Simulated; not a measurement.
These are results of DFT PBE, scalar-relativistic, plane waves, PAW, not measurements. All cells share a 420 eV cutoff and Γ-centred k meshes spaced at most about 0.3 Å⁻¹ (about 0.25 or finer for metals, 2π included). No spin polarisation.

Each guess is relaxed in cell and atoms at zero pressure, on a coarse mesh first where it starts far from rest and then on a converged one. The steps can't lower the symmetry of the start, but it can rise. Energies are static (0 K, no zero-point motion).

Two unrelaxed guesses for Ba4N:

A.

```xyz
5
Lattice="5.4987 0.0000 0.0000 0.0000 5.4987 0.0000 0.0000 0.0000 5.4987" Properties=species:S:1:pos:R:3 pbc="T T T"
Ba    0.0000    2.7494    2.7494
Ba    2.7494    0.0000    2.7494
Ba    2.7494    2.7494    0.0000
Ba    0.0000    0.0000    0.0000
N     2.7494    2.7494    2.7494
```

B.

```xyz
5
Lattice="6.3843 0.0000 0.0000 0.0000 6.3843 0.0000 0.0000 0.0000 6.3843" Properties=species:S:1:pos:R:3 pbc="T T T"
Ba    1.5961    1.5961    1.5961
Ba    4.7883    4.7883    1.5961
Ba    4.7883    1.5961    4.7883
Ba    1.5961    4.7883    4.7883
N     0.0000    0.0000    0.0000
```

Task: Do they relax into the same structure? If not, which is lower?

Result: No. B ends lower, by 222 meV/atom. A: Pm-3m at 33.3 Å³/atom → Pm-3m at 41.4 Å³/atom; B: P-43m at 52.0 Å³/atom → P-43m at 59.4 Å³/atom. Counting Ba atoms around N (those within 1.25 times the shortest such distance or 1.15 times the sum of covalent radii), the end of A has N 6 and the end of B has N 4. End of A. Conventional cell: a = 5.914 Å. Around Ba on a site of symmetry 4/mmm lie 2 N at 2.96 Å and 12 Ba at 4.18 Å; Ba on a site of symmetry m-3m is surrounded by 12 Ba at 4.18 Å; N has 6 Ba at 2.96 Å. End of B. Conventional cell: a = 6.673 Å. Ba has 1 N at 2.48 Å and 3 Ba at 4.06 Å; N has 4 Ba at 2.48 Å.

Ends held by symmetry can be saddle points. A magnetic state wasn't ruled out in cells without spin, among them P-43m, Pm-3m.
